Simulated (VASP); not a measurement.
# Ta2N3 (Ia-3) in VASP: settings compared, part 2 of 3

VASP 6.6.1. The steps go on from the part before.

## Step 3: Relaxation of cell and atoms, PBEsol

This run uses another cell than the first one, of 11.51 Å³/atom, 0.969 times its volume.

The input, INCAR:

```
SYSTEM = Ta2N3
ALGO = Normal ; EDIFF = 1E-7
EDIFFG = -0.005 ; ENCUT = 600
GGA = PS ; IBRION = 2
ISIF = 3 ; ISMEAR = 0
KPAR = 8 ; LASPH = .True.
LCHARG = .False. ; LREAL = Auto
LWAVE = .False. ; NELM = 80
NSW = 90 ; PREC = Accurate
SIGMA = 0.03
```

The input, KPOINTS:

```
k-points
0
Gamma
  4 4 4
  0 0 0
```

The input, POSCAR:

```
Ta2N3                                   
1.0
   -4.8636670620      4.8636670620      4.8636670620
    4.8636670620     -4.8636670620      4.8636670620
    4.8636670620      4.8636670620     -4.8636670620
  Ta              N             
    16    24
Direct
     0.2500000000000000    0.2105783076655002    0.9605783076655001
     0.7500000000000000    0.2894216923344998    0.5394216923344999
     0.9605783076655001    0.2500000000000000    0.2105783076655002
     0.5394216923344999    0.7500000000000000    0.2894216923344998
     0.2105783076655002    0.9605783076655001    0.2500000000000000
     0.2894216923344998    0.5394216923344999    0.7500000000000000
     0.7500000000000000    0.7894216923344999    0.0394216923344998
     0.2500000000000000    0.7105783076655001    0.4605783076655002
     0.0394216923344998    0.7500000000000000    0.7894216923344999
     0.4605783076655002    0.2500000000000000    0.7105783076655001
     0.7894216923344999    0.0394216923344998    0.7500000000000000
     0.7105783076655001    0.4605783076655002    0.2500000000000000
     0.5000000000000000    0.5000000000000000    0.5000000000000000
     0.5000000000000000    0.0000000000000000    0.0000000000000000
     0.0000000000000000    0.5000000000000000    0.0000000000000000
     0.0000000000000000    0.0000000000000000    0.5000000000000000
     0.5346302445521689    0.7765716020974038    0.5515420651255174
     0.7250295369718863    0.9830881794266519    0.9484579348744826
     0.9653697554478311    0.5169118205733481    0.2419413575452348
     0.7749704630281137    0.7234283979025962    0.2580586424547652
     0.5515420651255174    0.5346302445521689    0.7765716020974038
     0.9484579348744826    0.7250295369718864    0.9830881794266519
     0.2419413575452348    0.9653697554478311    0.5169118205733481
     0.2580586424547653    0.7749704630281136    0.7234283979025962
     0.7765716020974038    0.5515420651255174    0.5346302445521689
     0.9830881794266519    0.9484579348744826    0.7250295369718864
     0.5169118205733481    0.2419413575452348    0.9653697554478311
     0.7234283979025962    0.2580586424547653    0.7749704630281136
     0.4653697554478309    0.2234283979025962    0.4484579348744825
     0.2749704630281134    0.0169118205733483    0.0515420651255173
     0.0346302445521691    0.4830881794266517    0.7580586424547652
     0.2250295369718865    0.2765716020974039    0.7419413575452348
     0.4484579348744825    0.4653697554478309    0.2234283979025962
     0.0515420651255173    0.2749704630281134    0.0169118205733483
     0.7580586424547652    0.0346302445521691    0.4830881794266517
     0.7419413575452348    0.2250295369718865    0.2765716020974039
     0.2234283979025962    0.4484579348744825    0.4653697554478309
     0.0169118205733483    0.0515420651255173    0.2749704630281134
     0.4830881794266517    0.7580586424547652    0.0346302445521691
     0.2765716020974039    0.7419413575452348    0.2250295369718865
```

Potentials or basis: VASP PAW PBE potentials, release 64 (Ta_pv, N).

The run is started by

```console
> cat potpaw_PBE.64/Ta_pv/POTCAR potpaw_PBE.64/N/POTCAR > POTCAR
> mpirun -np 8 vasp_std > vasp.out
```

Run time: 4.1 min. Hardware: 8 MPI ranks of Intel Xeon 6975P-C (Granite Rapids), shared host; peak memory 1 GiB.

It converged, with:

```
Free energy                  : -450.4044 eV
Pressure after relaxing      : 0.0 GPa
Largest force after relaxing : 0.005 eV/Å
Band gap on the k mesh       : none (metal or under the smearing width)
```

Forces on the atoms (eV/Å):
```
Ta  -0.004  0.000  0.000
Ta   0.004  0.000  0.000
Ta   0.000 -0.004  0.000
Ta   0.000  0.004  0.000
Ta   0.000  0.000 -0.004
Ta   0.000  0.000  0.004
Ta   0.004  0.000  0.000
Ta  -0.004  0.000  0.000
Ta   0.000  0.004  0.000
Ta   0.000 -0.004  0.000
Ta   0.000  0.000  0.004
Ta   0.000  0.000 -0.004
Ta   0.000  0.000  0.000
Ta   0.000  0.000  0.000
Ta   0.000  0.000  0.000
Ta   0.000  0.000  0.000
N    0.002  0.004  0.003
N   -0.002 -0.004  0.003
N    0.002 -0.004 -0.003
N   -0.002  0.004 -0.003
N    0.003  0.002  0.004
N    0.003 -0.002 -0.004
N   -0.003  0.002 -0.004
N   -0.003 -0.002  0.004
N    0.004  0.003  0.002
N   -0.004  0.003 -0.002
N   -0.004 -0.003  0.002
N    0.004 -0.003 -0.002
N   -0.002 -0.004 -0.003
N    0.002  0.004 -0.003
N   -0.002  0.004  0.003
N    0.002 -0.004  0.003
N   -0.003 -0.002 -0.004
N   -0.003  0.002  0.004
N    0.003 -0.002  0.004
N    0.003  0.002 -0.004
N   -0.004 -0.003 -0.002
N    0.004 -0.003  0.002
N    0.004  0.003 -0.002
N   -0.004  0.003  0.002
```

Final structure:
```
Ta N
1.0
    -4.86367    4.86367    4.86367
     4.86367   -4.86367    4.86367
     4.86367    4.86367   -4.86367
Ta N
16 24
Cartesian
  4.4802 4.8637 -2.4318
  0.3835 4.8637 2.4318
  -2.4318 4.4802 4.8637
  2.4318 0.3835 4.8637
  4.8637 -2.4318 4.4802
  4.8637 2.4318 0.3835
  0.3835 0.0000 7.2955
  4.4802 0.0000 2.4318
  7.2955 0.3835 0.0000
  2.4318 4.4802 0.0000
  0.0000 7.2955 0.3835
  0.0000 2.4318 4.4802
  2.4318 2.4318 2.4318
  -2.4318 2.4318 2.4318
  2.4318 -2.4318 2.4318
  2.4318 2.4318 -2.4318
  3.8592 1.5058 3.6947
  5.8681 3.3579 3.6947
  -1.0044 3.3579 6.0326
  1.0044 1.5058 6.0326
  3.6947 3.8592 1.5058
  3.6947 5.8681 3.3579
  6.0326 -1.0044 3.3579
  6.0326 1.0044 1.5058
  1.5058 3.6947 3.8592
  3.3579 3.6947 5.8681
  3.3579 6.0326 -1.0044
  1.5058 6.0326 1.0044
  1.0044 3.3579 1.1689
  -1.0044 1.5058 1.1689
  5.8681 1.5058 -1.1689
  3.8592 3.3579 -1.1689
  1.1689 1.0044 3.3579
  1.1689 -1.0044 1.5058
  -1.1689 5.8681 1.5058
  -1.1689 3.8592 3.3579
  3.3579 1.1689 1.0044
  1.5058 1.1689 -1.0044
  1.5058 -1.1689 5.8681
  3.3579 -1.1689 3.8592
```

Levels at points of the mesh, in eV from the Fermi level:
| k point | band 144 | band 145 | band 146 | band 147 | band 148 | band 149 | band 150 | band 151 | band 152 | band 153 |
| --- | --- | --- | --- | --- | --- | --- | --- | --- | --- | --- |
| (0.00, 0.00, 0.00) | -2.16 | -1.57 | -0.48 | -0.48 | -0.48 | -0.08 | -0.08 | 0.15 | 0.35 | 0.35 |
| (0.50, 0.00, 0.00) | -2.46 | -0.41 | -0.41 | -0.11 | -0.11 | 0.19 | 0.19 | 0.39 | 0.39 | 0.47 |
| (0.50, 0.50, 0.50) | -2.47 | -0.34 | -0.14 | -0.14 | -0.14 | -0.06 | 0.02 | 0.02 | 0.02 | 0.32 |

Caveat: the relaxation stopped at its first step, so nothing moved; the PAW data sets were made with another functional, which shifts forces and pressure a little. Spin-orbit coupling is left out, which matters for the levels of Ta.

[end of part 2 of 3]
